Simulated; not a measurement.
**What DFT gives for CaHCl**

```
CELL_PARAMETERS angstrom
3.88389 -0.00149 0.08180
-0.00149 3.75337 0.00608
0.14549 0.01081 6.74126
ATOMIC_POSITIONS crystal
Cl 0.26516 0.27536 0.69481
Cl 0.75217 0.77176 0.34922
H 0.72639 0.22676 0.02372
H 0.20440 0.75400 0.98918
Ca 0.32927 0.32350 0.22044
Ca 0.70391 0.73620 0.81889
```

The numbers come from plane-wave PAW DFT: PBE, no spin polarisation, 420 eV, 5×5×3 (shifted by 0, 0.5, 0 steps) k points, fermi-dirac occupations (width 0.1152 eV). Nothing was relaxed.

Problem. Metal or insulator? Give the gap.

Solution. The gap on the k mesh is 3.40 eV; the mesh may miss the band edges, so the true gap of this level can be smaller.

Problem. Describe some of the short contacts.

Solution. H–Ca at 2.02 Å: least valence density 0.31 e/Å³ and ELF 0.29 there. Cl–Ca at 2.53 Å: least valence density 0.30 e/Å³ and ELF 0.14 there, a closed-shell (ionic or weak) contact. H–H at 2.57 Å: least valence density 0.07 e/Å³ and ELF 0.11 there, a closed-shell (ionic or weak) contact. Both are smooth PAW fields, read partly inside the augmentation spheres.

Problem. Where is the largest force?

Solution. The largest is on Ca5: 2.03 eV/Å, components (-1.78, -0.94, -0.28). It makes 119° with the line to a nearest neighbour, H3 at 2.03 Å.

Problem. Give the Bader charges.

Solution. Bader charges in e: Ca +1.48, H -0.67, Cl -0.81. In the mean Ca gives up most and Cl takes most.

Origin: a strained cell with displaced atoms, so it need not be a known compound. Caveats: an odd or shifted mesh can miss the band edges, so this level's true gap may be smaller; atoms or cell far from equilibrium.

Cost: the run behind this (6 atoms in its input) took 34 s on 2 threads (processor not recorded). The program was a development build.
